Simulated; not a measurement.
# Structure search for SiCl₅

Level of theory: DFT PBE, scalar-relativistic, plane waves, PAW. Settings: cutoff 420 eV, Γ-centred meshes spaced at most about 0.3 Å⁻¹, and about 0.25 Å⁻¹ or finer for metals (2π included), Gaussian smearing. No spin polarisation.

The zero of energy is the elements' standard structures at the same level (Cl₂ as a molecule); no fitted shifts are applied.

These are static total energies at zero pressure. The comparison covers the computed candidates alone. No dispersion correction is applied, so the spacing and binding between layers, chains or molecules are poorly described (P-3m1, Pm, P3m1, P-62m, P-6m2 at 26.5 Å³/atom and others), and this can change margins and order among such cells. Kohn–Sham gaps at this level usually fall short of measured ones. In Pm, P3m1, P-62m, P-6m2 at 26.5 Å³/atom, P6/mmm at 32.6 Å³/atom and others an odd number of electrons in the primitive cell allows no gap without spin; a larger cell or a magnetic state could open one. A magnetic state wasn't ruled out in cells without spin, among them Pm, P3m1, P-62m, P-6m2 at 26.5 Å³/atom, P6/mmm at 32.6 Å³/atom and others.

Invented guesses were relaxed alike, and ends that match in structure were merged. ΔE counts from the first row. Coordination counts Cl atoms around Si (those within 1.25 times the shortest such distance or 1.15 times the sum of covalent radii, 1.27 where that leaves under three; the shortest distance is added where it exceeds 1.18 times the sum of covalent radii). The ends were matched against large subsets of the Crystallography Open Database and the Materials Project, so a missing match doesn't prove that a structure is unreported.

```csv
#,reached from,type and space group,atoms,Å³/atom,coordination,ΔE (meV/atom),gap on mesh (eV),in databases
1,a cell proposed by chemical analogy,P-3m1 (No. 164),12,43.5,Si 4,0,2.91,no match
2,random cell,Pm (No. 6),6,56.4,Si 4,253,0.00,no match
3,random cell,P3m1 (No. 156),6,50.2,Si 4,268,0.00,no match
4,random cell,P-62m (No. 189),6,33.8,Si 3,721,0.00,no match
5,MgIn5 type (P-6m2),P-6m2 (No. 187),6,26.5,Si 6 from 2.7 Å,1308,0.00,no match
6,NdNi5 type (P6/mmm),P6/mmm (No. 191),6,32.6,Si 6 from 2.9 Å,1346,0.00,no match
7,random cell,P6/mmm (No. 191),6,31.8,Si 6 from 2.7 Å,1561,0.00,no match
8,random cell,P-6m2 (No. 187),6,28.2,Si 2,1602,0.00,no match
9,Be5Fe type (F-43m),F-43m (No. 216),6,21.9,Si 16 from 3.3 Å,1746,0.00,no match
```

The lowest: Space group P-3m1 (No. 164), trigonal, a = 7.572 Å, c = 10.510 Å. Si has 4 Cl at 2.03–2.04 Å; Cl on a site of symmetry 3m is surrounded by 1 Cl at 2.00 Å; Cl on a site of symmetry m has 1 Si at 2.04 Å; Cl on a second site of symmetry 3m has 1 Si at 2.03 Å. Its energy over the elements is −1.086 eV/atom. It lies below the elements, which doesn't yet make it stable against other compounds or structures. An observed structure of this formula, if there is one, may be missing.

```yaml
crystal:
  lattice:
    - [7.57204, 0.00000, 0.00000]
    - [-3.78602, 6.55758, 0.00000]
    - [0.00000, 0.00000, 10.51038]
  atoms:
    - { symbol: Si, position: [0.66667, 0.33333, 0.23466] }
    - { symbol: Si, position: [0.33333, 0.66667, 0.76534] }
    - { symbol: Cl, position: [0.00000, 0.00000, 0.09532] }
    - { symbol: Cl, position: [0.00000, 0.00000, 0.90468] }
    - { symbol: Cl, position: [0.52034, 0.47966, 0.30034] }
    - { symbol: Cl, position: [0.52034, 0.04069, 0.30034] }
    - { symbol: Cl, position: [0.95931, 0.47966, 0.30034] }
    - { symbol: Cl, position: [0.66667, 0.33333, 0.04128] }
    - { symbol: Cl, position: [0.04069, 0.52034, 0.69966] }
    - { symbol: Cl, position: [0.47966, 0.52034, 0.69966] }
    - { symbol: Cl, position: [0.47966, 0.95931, 0.69966] }
    - { symbol: Cl, position: [0.33333, 0.66667, 0.95872] }
```

The second: Space group Pm (No. 6), monoclinic, a = 6.401 Å, b = 7.336 Å, c = 7.331 Å, β = 100.7°. Around Si lie 4 Cl at 2.02–2.09 Å; Cl on a site of symmetry m has 1 Si at 2.02 Å; Cl on a second site of symmetry m is surrounded by 1 Cl at 2.66 Å; Cl on a site of symmetry 1 is surrounded by 1 Si at 2.03 Å; 1 more site not described. Counting Cl atoms around Si, the first and the second both have Si 4. The first holds Cl–Cl pairs (shortest 2.00 Å); in the second the shortest Cl–Cl distance is 2.66 Å. Cells relaxed within their symmetry can be saddle points. Some candidate types were left out of the draw beforehand, so a known form may be missing.
